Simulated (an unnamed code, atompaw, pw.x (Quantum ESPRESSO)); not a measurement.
## From atom to crystal: PAW (atompaw) potential for aluminium

| Quantity | Value |
| --- | --- |
| Element | aluminium (Al) |
| Generator | atompaw 4.2.0.5 |
| Type | PAW |
| Functional | PBEsol |
| Relativity | scalar-relativistic |
| Frozen core | [Ne] |
| Valence charge | 3 |
| Reference configuration | 3s2 3p1 |
| Partial waves | 3s (bound): rc 2.30 bohr; 3s channel at 2.05 Ry: rc 2.30 bohr; 3p (bound): rc 1.90 bohr; 3p channel at 0.4 Ry: rc 1.90 bohr; 3d channel at -0.05 Ry: rc 1.80 bohr |
| Local potential | troulliermartins scheme with l = 3 at 0 Ry, radius 2.20 bohr |
| Core correction | smooth core density matched at 1.20 bohr |
| Augmentation charge | besselshape compensation charge, radius 1.70 bohr; PAW radius 2.30 bohr; waves and projectors: custom rrkj gramschmidtortho |

Crystal test: bcc Al in pw.x 7.5, no spin, 14³ k-points, Fermi–Dirac smearing 0.01 Ry, cutoffs 40/400 Ry. The reference is all-electron LAPW (unnamed code) with the same functional, mesh and smearing; V0 and B0 come from Birch–Murnaghan fits to the pressures at five volumes. Errors are pseudo minus all-electron; Δ is the rms difference of the E(V) curves that follow from these fits, minima aligned, over ±6 % about the mean V0. Mesh and smearing are coarse, so the numbers serve the comparison and aren't converged zero-temperature values; the lattice is a test structure that the element need not adopt.

```csv
V (Å³/atom),P all-electron (GPa),P pseudo (GPa)
15.746,4.37,4.40
16.161,2.13,2.14
16.575,0.16,0.16
16.989,-1.55,-1.57
17.404,-3.06,-3.08
```

All-electron: a0 = 3.215 Å (V0 = 16.61 Å³/atom), B0 = 72.6 GPa.

Pseudopotential: mean pressure error (GPa): +0.00; a0 (Å): 3.215; a0 error (%): -0.00; B0 error (%): +0.8; Δ (meV/atom): 0.0.

Question: At the middle volume, how do free energy and pressure move when the wave cutoff is lowered (ecutrho held at 400 Ry)?

Answer:

```json
{"cutoff (Ry)": "18", "shift of F (meV/atom)": "+7.3", "shift of P (GPa)": "+0.00"}
{"cutoff (Ry)": "24", "shift of F (meV/atom)": "+1.8", "shift of P (GPa)": "-0.04"}
{"cutoff (Ry)": "32", "shift of F (meV/atom)": "+0.1", "shift of P (GPa)": "+0.01"}
```

The run at the middle volume (104 k-points, 5 iterations) took about 3.6 s on one core of a shared host (AMD EPYC 9R45 96-Core Processor, 96 threads, 376 GiB, load 33).
